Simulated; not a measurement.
Input

```yaml
crystal:
  lattice:
    - [0.0, 2.9991610739, 2.9991610739]
    - [2.9991610739, 0.0, 2.9991610739]
    - [2.9991610739, 2.9991610739, 0.0]
  atoms:
    - { symbol: Sc, position: [0.125, 0.125, 0.125] }
    - { symbol: Sc, position: [0.875, 0.875, 0.875] }
hamiltonian:
  xc: lda
  pseudopotentials:
    kind: paw
    paw:
      Sc: "pseudopotentials/Sc.paw"
basis:
  ecutwfc: 420
  fft_grid_basis: typed
kpoints:
  mp_grid: { grid: [15, 15, 15], shift: [0, 0, 0] }
magnetization:
  spin_polarized: false
scf:
  occupations: { method: fermi_dirac, width: 0.1 }
```

Terminal output

```
Warning: the record states the generating functional pbe (its physics header spells it `PBE`), which answers neither for hamiltonian.xc's functional nor for the lda family's — results may be inconsistent (PPs are generated against a specific XC)
Engine: dft, aarch64-unknown-linux-gnu
Pseudopotentials: kind: paw
Pseudopotential: Sc, paw, valence charge 11, recommended cutoff 420 eV (normal) 
Functional definition: SPW92
  exchange = slater_x
  correlation = pw_c
Crystal: 2 atoms, lattice volume = 53.955 Å³
Basis set: ecut = 420 eV, 1067 PW (Γ)
Bands: 15, of which v1, the nominal top of the filled ones, is band 11 counted from 1 (10 counted from 0)
Symmetry: 48 space group operations
Space group: Fd-3m (ITA 227), of the structure as read, at distance tolerance 3.8e-5 Å
k-points: 120 of 3375
Non-local potential: Sc, projectors of the file, l = 0: 3, l = 1: 2, l = 2: 3, l = 3: 1
PAW form: soft (Blöchl's): semilocal exchange-correlation on the pseudo side does not see the compensation charge
PAW frozen core: Sc, regenerated for the run's functional, and the local potential with it (the file was generated under x = pbe(κ = 0.804, μ = 0.2195149727645171), c = pbe(β = 0.06672455060314922))
PAW one-centre angular grid: Sc, 590 points (default); XC on 64 Gauss nodes
Initial density: superposition of atomic densities (neutral atoms: chi_scale 0, normalization atom), corrected by the library's trained network
Initial wavefunctions: pseudopotential atomic-orbital guess
Functional: x = slater, c = lda
SCF iter   1: F=—  HF=-4174.163960 eV  |F-HF|=—  |Δ(HF+E_count)|=         —  Δρ=5.65e-3  dr2=6.67e-3  ethr=1.77e-3  ⟨swp⟩=4.1  Hψ=16488  notcnv=0
automatic band count: the SCF goes on with 19 bands, as 15 were too few: the levels above may hold too much charge
SCF iter   2: F=—  HF=-4174.164221 eV  |F-HF|=—  |Δ(HF+E_count)|=   2.61e-4  Δρ=3.05e-3  dr2=2.15e-3  ethr=3.03e-5  ⟨swp⟩=1.8  Hψ=3557  notcnv=0
SCF iter   3: F=—  HF=-4174.164699 eV  |F-HF|=—  |Δ(HF+E_count)|=   4.77e-4  Δρ=5.36e-4  dr2=2.24e-4  ethr=9.76e-6  ⟨swp⟩=2.0  Hψ=3362  notcnv=0
SCF iter   4: F=—  HF=-4174.164680 eV  |F-HF|=—  |Δ(HF+E_count)|=   1.86e-5  Δρ=8.58e-5  dr2=7.03e-6  ethr=1.02e-6  ⟨swp⟩=2.0  Hψ=2625  notcnv=0
SCF iter   5: F=—  HF=-4174.164681 eV  |F-HF|=—  |Δ(HF+E_count)|=   1.37e-6  Δρ=2.43e-5  dr2=3.81e-7  ethr=3.20e-8  ⟨swp⟩=2.0  Hψ=2576  notcnv=0
SCF iter   6: F=-4174.164681 eV  HF=-4174.164681 eV  |F-HF|=4.21e-9  |Δ(HF+E_count)|=   1.00e-7  Δρ=4.94e-6  dr2=1.59e-8  ethr=4.55e-10  ⟨swp⟩=2.0  Hψ=3439  notcnv=0
SCF 1 converged in 6 iterations: F = -4174.164681 eV  dr2 = 1.59e-8
SCF converged after 6 iterations
Free energy (F): -4174.164681 eV
Harris-Foulkes:  -4174.164681 eV  (|F-HF|=4.21e-9)
Internal energy: -4174.024135 eV  (E = F + TS)
E sigma→0 (E₀):  -4174.094408 eV
Entropy (-TS):   -0.140546 eV (-70.273 meV/atom)
Fermi energy:    7.756772 eV
--- Per-component energies (eV) ---
  E_band       = -366.218469
  E_kinetic    = 525.908963
  E_local      = -2001.028460  (includes V_loc(G=0)·N_el)
  E_nonlocal   = 183.382319
  E_hartree    = 710.843655
  E_xc         = -205.203831
  E_vxc        = -255.794152  (∫ρ·V_xc dr)
  E_paw        = -1823.811443  (= ΣΔE_a)
  E_vpaw       = -240.373629  (= ΣTr[D̂ρ^β])
  E_aug_tail   = 0.000018  (compensation charges beyond the density's cutoff)
  E_ewald      = -1564.725202
  E_core_change = 0.609846  (= ΣΔE_core)
  E_smearing   = -0.140546  (= −TS)
  E_closure    = 0.000000  (closes the sum)
  Σ components = -4174.164681   (vs F -4174.164681, Δ=0.00e0)
```

The run behind this (2 atoms in its input) took 2.9 s (wall time) on 2 threads (processor not recorded). The program was a development build.
